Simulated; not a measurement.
**Levels of theory for PdS₂ (fluorite)**

All numbers come from an electronic-structure code. (Calculated; non-magnetic; the phase may be known or hypothetical.)

Structure: PdS₂ (fluorite), at its r2SCAN minimum. It is cubic, Fm-3m (No. 225); a = 5.956 Å in the conventional setting, 17.61 Å³ an atom. Pd has 8 S at 2.58 Å; S has 4 Pd at 2.58 Å.

```
Pd S
1.0
     0.00000    2.97799    2.97799
     2.97799    0.00000    2.97799
     2.97799    2.97799    0.00000
Pd S
1 2
Direct
  0.00000 0.00000 0.00000
  0.25000 0.25000 0.25000
  0.75000 0.75000 0.75000
```

Band edges at fixed r2SCAN geometry:

| level | k mesh | gap (eV) | kind | edges | least direct gap (eV) | rough cost |
| --- | --- | --- | --- | --- | --- | --- |
| LDA | 8×8×8 | none (overlap 0.50) | – | – | – | 2.2 core-seconds |
| PBE | 8×8×8 | none (overlap 0.48) | – | – | – | 3 core-seconds |
| PBE+SOC | 8×8×8 | none (overlap 0.54) | – | – | – | 15 core-seconds |
| r2SCAN | 8×8×8 | none (overlap 0.48) | – | – | – | 6 core-seconds |

All runs use a smearing of 0.02 eV.
Wave cutoffs: 420 eV, 500 eV (r2SCAN).
Points off the special ones are mesh points or PBE's searched band edges, reused at the other levels.
Costs come from shared machines and give only the order; PBE's includes the band path.

r2SCAN gives no gap: the lowest nominally empty band dips 0.48 eV below the top of the last filled one (its bottom at Γ–X (0.20 of the way from Γ), the top at X), so the cell is a metal or semimetal at this level. PBE+SOC gives no gap: the lowest nominally empty band dips 0.54 eV below the top of the last filled one (its bottom at Γ–L (0.25 of the way from Γ), the top at X), so the cell is a metal or semimetal at this level.

No level opens a gap, but no hybrid is among them, and semilocal functionals can close a real gap.

Only the levels marked +SOC include spin-orbit coupling.
